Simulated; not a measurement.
# Structures of Sc₃Mo: which is lowest?

Plane-wave DFT with scalar-relativistic PAW potentials, cutoff 420 eV, Γ-centred meshes chosen by cell and gap, Gaussian smearing with energies taken to zero width. Every cell was relaxed (cell and atoms) in a run of its own, within the symmetry of its start. Functional: PBE.

Relaxed structures (starts from databases or built by putting these elements on another compound's sites):
A. Pm-3n, 8 atoms in the computed cell, a = 5.527 Å; sites (symmetry × multiplicity) Sc -4m.2 × 6, Mo m-3. × 2; start: built
B. Fm-3m, 4 atoms in the computed cell, a = 6.897 Å; sites (symmetry × multiplicity) Sc -43m × 8 + m-3m × 4, Mo m-3m × 4; start: built

**Question.** Rank them by energy. Could pressure change the order?

**Answer.**
| structure | group | E − E(lowest) (meV/atom) | V (Å³/atom) | gap on mesh (eV) |
| --- | --- | --- | --- | --- |
| B | Fm-3m | 0.0 | 20.50 | 0.00 |
| A | Pm-3n | 123 | 21.11 | 0.00 |

B is lowest, 123 meV/atom under A. The lowest is also the densest of these, so pressure wouldn't bring one of the others in at first order. Other structures may lie lower than all of these, and vibrations aren't counted.

Cost: of two timed runs behind this (PBE cell relaxation; inputs of 4 to 8 atoms), the shorter needed 44 s of wall time and the longer 2.7 min, on one thread of Arm Neoverse N1 or Arm Neoverse V1. The hosts were shared, and the program was a development build.
